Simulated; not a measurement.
Method: DFT PBE, scalar-relativistic, plane waves, PAW. Settings: cutoff 420 eV, Γ-centred meshes spaced at most about 0.3 Å⁻¹, and about 0.25 Å⁻¹ or finer for metals (2π included), Gaussian smearing. No spin polarisation.

All energies are static (0 K, no zero-point motion).

Task: Order these relaxed structures of Sn₂Sb₃Te by energy, lowest first, with the energy over the lowest of them.
A.

Space group P-3m1 (No. 164). a = 4.408 Å, b = 4.408 Å, c = 10.757 Å, α = 90.00°, β = 90.00°, γ = 120.00°
```csv
atom,site,symmetry,x,y,z
Sn,2d,3m.,0.6667,0.3333,0.3352
Sb,2d,3m.,0.3333,0.6667,0.1756
Sb,1b,-3m.,0.0000,0.0000,0.5000
Te,1a,-3m.,0.0000,0.0000,0.0000
```

B.

Space group P4mm (No. 99). a = 4.469 Å, b = 4.469 Å, c = 8.960 Å, α = 90.00°, β = 90.00°, γ = 90.00°
```
atom  site  symmetry       x       y       z
  Sn    2c      2mm. 0.5000  0.0000  0.5897
  Sb    1b       4mm  0.5000  0.5000  0.2767
  Sb    1a       4mm  0.0000  0.0000  0.2595
  Sb    1a       4mm  0.0000  0.0000  0.9277
  Te    1b       4mm  0.5000  0.5000  0.9278
```

C.

Space group I4/mmm (No. 139). a = 4.400 Å, b = 4.400 Å, c = 18.947 Å, α = 90.00°, β = 90.00°, γ = 90.00°
| atom | site | symmetry | x | y | z |
| --- | --- | --- | --- | --- | --- |
| Sn | 4e | 4mm | 0.0000 | 0.0000 | 0.3281 |
| Sb | 4e | 4mm | 0.0000 | 0.0000 | 0.1634 |
| Sb | 2a | 4/mmm | 0.0000 | 0.0000 | 0.0000 |
| Te | 2b | 4/mmm | 0.5000 | 0.5000 | 0.0000 |

Result: C (0 meV/atom), A (51 meV/atom), B (128 meV/atom). Counting Sb or Te atoms around Sn (for each partner element, those within 1.25 times its shortest distance or 1.15 times the sum of covalent radii, where it is the nearest in units of that sum or under 1.3; the shortest distance is added where it exceeds 1.18 times the sum of covalent radii): C has Sn 6; A has Sn 6; B has Sn 6 from 3.6 Å. B holds Sb–Sb pairs (shortest 2.97 Å) (bonds between like non-metal atoms; other contacts aren't counted). All come from invented guesses. The lowest form computed isn't among them: it has space group P-3m1 (No. 164), 30.6 Å³/atom and lies 24 meV/atom below the best shown.

Spin–orbit coupling, which can matter for Sb and Te, is left out. Cells relaxed within their symmetry can be saddle points. Some structure types and database cells were kept out of the candidates from the start, so a known form may be missing.
